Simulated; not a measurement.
# What a trial cell of Rb₃Ni relaxes into

All numbers below come from DFT PBE, scalar-relativistic, plane waves, PAW. Cutoff 420 eV, Γ-centred k mesh, Gaussian smearing, no spin polarisation in the final step.

The start puts Rb₃Ni on the A15 structure type (Pm-3n, No. 223), with Ni in place of Si, Rb in place of Cr, at a guessed volume.

```xyz
8
Lattice="6.5058 0.0000 0.0000 0.0000 6.5058 0.0000 0.0000 0.0000 6.5058" Properties=species:S:1:pos:R:3 pbc="T T T"
Rb    0.0000    3.2529    1.6265
Rb    0.0000    3.2529    4.8794
Rb    1.6265    0.0000    3.2529
Rb    4.8794    0.0000    3.2529
Rb    3.2529    4.8794    0.0000
Rb    3.2529    1.6265    0.0000
Ni    0.0000    0.0000    0.0000
Ni    3.2529    3.2529    3.2529
```

Cell and atoms relax at zero pressure; the relaxation can't lower the symmetry of the start.

Formation energies are uncorrected and refer to the elements' standard structures at the same level.

(1) What does it relax into?

(2) What are its volume, energy, density and gap?

Results:

(1) It keeps Pm-3n (No. 223). The result has the A15 structure. Conventional cell: a = 7.295 Å. Rb has 2 Rb at 3.65 Å, 4 Ni at 4.08 Å and 8 Rb at 4.47 Å; around Ni lie 12 Rb at 4.08 Å.

```xyz
8
Lattice="7.2951 0.0000 0.0000 0.0000 7.2951 0.0000 0.0000 0.0000 7.2951" Properties=species:S:1:pos:R:3 pbc="T T T"
Rb    0.0000    3.6476    1.8238
Rb    0.0000    3.6476    5.4714
Rb    1.8238    0.0000    3.6476
Rb    5.4714    0.0000    3.6476
Rb    3.6476    5.4714    0.0000
Rb    3.6476    1.8238    0.0000
Ni    0.0000    0.0000    0.0000
Ni    3.6476    3.6476    3.6476
```

(2) The volume per atom is 48.53 Å³. The density is 2.70 g/cm³ and the energy over the elements is 0.66 eV/atom. The gap on the 6×6×6 mesh is 0 eV (a metal).

The final run used a 6×6×6 mesh on its 8-atom cell and 0.10 eV smearing. The k mesh leaves about 4 meV/atom of noise in metals. Symmetry constrained the relaxation, so the result can be a saddle point.

Cost: 3 runs of about 5.7 core-minutes in all, on Arm Neoverse V1 (shared hosts).